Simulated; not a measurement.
These are results of an electronic-structure code, DFT PBE, scalar-relativistic, plane waves, PAW, not measurements. All cells share a 420 eV cutoff and Γ-centred k meshes spaced at most about 0.3 Å⁻¹ (about 0.25 or finer for metals, 2π included). Spin is collinear in cells that carry moments; the others ran without spin or lost their moments.

All energies are static (0 K, no zero-point motion).

Compare these two cells of TiZn₃N₃, each relaxed at this level.

A. (parallel moments up to 0.7 μB)

Space group P6_3/mmc (No. 194). a = 3.280 Å, b = 3.280 Å, c = 16.995 Å, α = 90.00°, β = 90.00°, γ = 120.00°
```
atom  site  symmetry       x       y       z
  Zn    2d      -6m2  0.6667  0.3333  0.2500
  Zn    4f       3m.  0.3333  0.6667  0.3727
  Ti    2a      -3m.  0.0000  0.0000  0.5000
   N    2c      -6m2  0.3333  0.6667  0.2500
   N    4f       3m.  0.6667  0.3333  0.0705
```

B. (no moments)

Space group P6_3/mmc (No. 194). a = 6.995 Å, b = 6.995 Å, c = 4.314 Å, α = 90.00°, β = 90.00°, γ = 120.00°
| atom | site | symmetry | x | y | z |
| --- | --- | --- | --- | --- | --- |
| Ti | 2c | -6m2 | 0.6667 | 0.3333 | 0.7500 |
| Zn | 6h | mm2 | 0.1625 | 0.3250 | 0.7500 |
| N | 6h | mm2 | 0.3550 | 0.1775 | 0.7500 |

Task: Which form is favoured at zero pressure, and by what margin per atom?

Result: A is lower, by 17 meV/atom. A has space group P6_3/mmc (No. 194), 11.3 Å³/atom and no gap on its mesh; B has space group P6_3/mmc (No. 194), 13.1 Å³/atom and no gap. Counting N atoms around Ti and Zn (those within 1.25 times the shortest such distance or 1.15 times the sum of covalent radii; a slash parts the counts of unlike sites), A has Ti 6, Zn 3/4 and B has Ti 3, Zn 4. Their magnetic states differ too, which can make part of the margin. The denser one is the lower, and pressure would at first widen the difference. Both come from invented guesses.

The k mesh leaves some 4 meV/atom of noise in the energy of each metallic cell. Another magnetic order may lie lower. Cells relaxed within their symmetry can be saddle points.
